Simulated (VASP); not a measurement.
Here is a VASP 6.6.1 calculation.

Contents of INCAR:

```
PREC = Accurate ; ENCUT = 520
EDIFF = 1E-6 ; ISMEAR = -1
SIGMA = 0.02 ; LREAL = False
LASPH = True ; NELM = 100
ALGO = Fast ; ISIF = 2
LWAVE = False ; LCHARG = False
GGA = PE ; NBANDS = 17
```

KPOINTS

```
Automatic mesh
0
Gamma
  6 6 6
```

The input POSCAR:

```
TlBr
1.0
   -0.2183741349      3.2466216164      3.2466216164
    3.2466216164     -0.2183741349      3.2466216164
    3.2466216164      3.2466216164     -0.2183741349
Tl Br
1 1
Direct
    0.0000000000      0.0000000000      0.0000000000
    0.5000000000      0.5000000000      0.5000000000
```

Potentials or basis: VASP PAW PBE potentials, release 64 (Tl_d, Br).

The run is started by

```bash
$ cat potpaw_PBE.64/Tl_d/POTCAR potpaw_PBE.64/Br/POTCAR > POTCAR
$ mpirun -np 1 vasp_std > vasp.out
```

(1) What does it give for the band gap on the k mesh?

(2) Predict the pressure.

## Answers

(1) 1.99 eV, indirect (least direct gap 2.19 eV).

(2) 0.4 GPa.

Caveat: spin-orbit coupling is left out, which as a rule narrows the gap of such compounds by several tenths of an eV.

Run time: the PBE single point behind this (2 atoms in its input) took 26 s on one MPI rank of AMD EPYC 9R14 (Zen 4). The host was shared with other jobs.
